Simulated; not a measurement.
## Mg started on a Sn site in rutile SnO2, 72 atoms, charge −2

All numbers come from an electronic-structure code (PAW, plane waves, no spin–orbit coupling) at the single k point (¼, ¼, ¼) without its symmetry partners. The atoms were relaxed with PBEsol in a fixed cell; other functionals are single points on those atoms unless said otherwise. The valence top and gap of the host come from its small cell on a dense mesh, with the band extrema sought between the mesh points, lined up by the mean potential, PBEsol gap 0.92 eV, HSE06 (atoms relaxed with HSE06) gap 2.75 eV. The charge correction uses an assumed dielectric constant of 12.

Cell: a = 9.538 Å, b = 9.538 Å, c = 9.636 Å, α = 90.00°, β = 90.00°, γ = 90.00°.

Nearest atoms after relaxation, from the placed atom (for vacancies from the middle of the vacant sites): O at 2.08 Å, O at 2.08 Å, O at 2.09 Å, O at 2.09 Å, O at 2.09 Å, O at 2.09 Å, Sn at 3.17 Å, Sn at 3.17 Å.

Chemical potentials μ are those of reference phases of the elements at zero temperature by the same functional (the usual solids, diamond for C, grey Sn, and the molecules H2, N2, O2, F2, Cl2, Br2 and S8).

| functional | E(defect) − E(host) − Σ nμ + q·E_VBM (eV) | monopole (eV) | alignment (eV) | formation energy at E_F = VBM (eV) | moment (μB) | wall time, shared host |
| --- | --- | --- | --- | --- | --- | --- |
| PBEsol | 1.45 | 0.71 | 0.41 | 2.57 | 0 (no spin) | 4.2 s on NVIDIA GB200 (relaxation) |

Task: Estimate the formation energy and moment that HSE06 (atoms relaxed with HSE06) gives on these atoms.

Result: 4.87 eV at E_F = VBM (3.72 eV before the monopole term 0.71 eV and the alignment 0.44 eV), moment 0 (no spin).

HSE06 (atoms relaxed with HSE06) one-electron levels near the gap (the ten most localised at most), from the host's valence top, not corrected for the charge's images:

```tsv
level (eV)	spin	filling	atoms sharing it	element of the atom with most weight
-0.24	both	2.00	10.3	O
-0.19	both	2.00	13.5	O
-0.17	both	2.00	13.1	O
0.06	both	2.00	12.6	O
```

All elements are taken at their own reference at once; growth conditions shift these energies, within the limits that competing phases set.

One k point and a cell of this size can leave errors of several tenths of an eV in such numbers.
